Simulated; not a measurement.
The calculation used DFT PBE, scalar-relativistic, plane waves, PAW. Settings: cutoff 420 eV, Γ-centred meshes spaced at most about 0.3 Å⁻¹, and about 0.25 Å⁻¹ or finer for metals (2π included), Gaussian smearing. No spin polarisation.

All energies are static (0 K, no zero-point motion).

Two forms of BaB were relaxed alike.

1.

```
Ba B
1.0
     4.25952    0.00000    0.00000
    -2.12976    3.68885    0.00000
     0.00000    0.00000    3.63449
Ba B
1 1
Direct
  0.00000 0.00000 0.50000
  0.66667 0.33333 0.00000
```

2.

```
Ba B
1.0
     0.00000    3.08637    3.08637
     3.08637    0.00000    3.08637
     3.08637    3.08637    0.00000
Ba B
1 1
Direct
  0.00000 0.00000 0.00000
  0.50000 0.50000 0.50000
```

Task: Which is lower in energy, and by how much?

Result: Cell 1 is lower, by 95 meV/atom. Cell 1 has the tungsten carbide type, space group P-6m2 (No. 187), 28.6 Å³/atom and no gap on its mesh; cell 2 has the rock salt type, space group Fm-3m (No. 225), 29.4 Å³/atom and no gap. Even the lower one lies +1.19 eV/atom against the reference forms of the elements (uncorrected), so neither is stable at this level. In cell 1, Ba is surrounded by 6 B at 3.06 Å; B has 6 Ba at 3.06 Å. In cell 2, Ba has 6 B at 3.09 Å; B has 6 Ba at 3.09 Å. Both come from invented guesses. The lowest form computed isn't among them: it has space group P6_3/mmc (No. 194), 25.9 Å³/atom and lies 0.85 eV/atom below the best shown.

Cells relaxed within their symmetry can be saddle points. Some types were kept out of the candidates beforehand, so the set may lack a known form.
